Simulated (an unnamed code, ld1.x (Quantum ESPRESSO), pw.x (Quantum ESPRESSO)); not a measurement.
## Equation-of-state test of one PAW potential (Mg (Z = 12))

ld1.x (Quantum ESPRESSO) 7.5 input, shortened:

```
&input
   title='Mg', zed=12., rel=1, dft='PBESOL', iswitch=3,
   config='[Ne] 3s2 3p0 3d-2'
 /
 &inputp
   pseudotype=3, lpaw=.true., tm=.true., lloc=-1, rcloc=1.55,
   nlcc=.true., new_core_ps=.true.,
   which_augfun='BESSEL', rmatch_augfun=0.85
 /
6
3S  1  0   2.00   0.00  2.25  2.55  0.0
3S  1  0   0.00   4.30  2.25  2.55  0.0
2P  2  1   6.00   0.00  1.10  1.20  0.0
3P  3  1   0.00   0.00  1.10  1.20  0.0
3D  3  2  -2.00   0.35  2.20  2.70  0.0
3D  3  2  -2.00   3.10  2.20  2.70  0.0
 &test
   configts(1)='2p6 3s2 3p0'
 /
```

Crystal test: bcc Mg in pw.x 7.5, no spin, 13³ k-points, Fermi–Dirac smearing 0.01 Ry, cutoffs 120/900 Ry. The reference is all-electron LAPW (unnamed code) with the same functional, mesh and smearing; V0 and B0 come from Birch–Murnaghan fits to the pressures at five volumes. Errors are pseudo minus all-electron; Δ is the rms difference of the E(V) curves that follow from these fits, minima aligned, over ±6 % about the mean V0. Mesh and smearing are coarse, so the numbers serve the comparison and aren't converged zero-temperature values; the lattice is a test structure that the element need not adopt.

```json
{"V (Å³/atom)": "21.324", "P all-electron (GPa)": "2.25", "P pseudo (GPa)": "166.24"}
{"V (Å³/atom)": "21.885", "P all-electron (GPa)": "1.14", "P pseudo (GPa)": "165.67"}
{"V (Å³/atom)": "22.446", "P all-electron (GPa)": "0.16", "P pseudo (GPa)": "160.56"}
{"V (Å³/atom)": "23.007", "P all-electron (GPa)": "-0.70", "P pseudo (GPa)": "158.20"}
{"V (Å³/atom)": "23.568", "P all-electron (GPa)": "-1.46", "P pseudo (GPa)": "155.73"}
```

All-electron: a0 = 3.559 Å (V0 = 22.55 Å³/atom), B0 = 36.1 GPa.

Pseudopotential: converged, but broken (pressure over 100 GPa off). The pressure does not cross zero within the volumes sampled, so no fit is given. Atomic configuration tests: test run stopped at test 1 of 7 (negative rho). A pressure error of this size marks a broken potential; the numbers have no physical meaning.

**Question.** At the middle volume, how do free energy and pressure move when the wave cutoff is lowered (ecutrho held at 900 Ry)?

**Answer.**

| cutoff (Ry) | shift of F (meV/atom) | shift of P (GPa) |
| --- | --- | --- |
| 54 | +312.9 | -3.76 |
| 72 | +104.2 | -1.80 |

The run at the middle volume (84 k-points, 7 iterations) took about 49 s on one core of a shared host (Neoverse-V2, 96 threads, 742 GiB, load 26).
